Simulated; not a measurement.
2 distorted cells of F, built from a rock-salt lattice with a pair of atoms on one site. Theory: DFT, PBE, all-electron full-potential LAPW, scalar-relativistic, point nucleus. 3×3×3 Γ-centred k-points (coarse, not zone-converged), Fermi–Dirac occupations at kT = 0.15 eV. For a metal, stress, forces and moments on so few k-points can be far from the converged ones. The run is spin-unpolarised. The cell's electron count is odd, so a run with spin could end lower.

Rank the cells by free energy an atom on this mesh, lowest first.
A.
12.71 Å³ an atom
```yaml
crystal:
  lattice:
    - [-2.72251, 0.01731, 2.82004]
    - [-0.14217, 2.64338, 2.69517]
    - [-2.67123, 2.71697, 0.06858]
  atoms:
    - { symbol: F, position: [0.56918, 0.21473, 0.62668] }
    - { symbol: F, position: [0.15756, 0.26020, 0.19542] }
    - { symbol: F, position: [0.38510, 0.50761, 0.45234] }
```
B.
13.22 Å³ an atom
```yaml
crystal:
  lattice:
    - [-2.72188, 0.06140, 2.90040]
    - [-0.16279, 2.57736, 2.79901]
    - [-2.77225, 2.72912, 0.01103]
  atoms:
    - { symbol: F, position: [0.71987, 0.63026, 0.92918] }
    - { symbol: F, position: [0.11879, 0.02119, 0.28715] }
    - { symbol: F, position: [0.36592, 0.25026, 0.54234] }
```

B (lowest), A (+1.84 eV an atom).

From the lowest up, pressure and r.m.s. force: -1.5 GPa, 0.39 eV/Å; 79.5 GPa, 39.41 eV/Å.
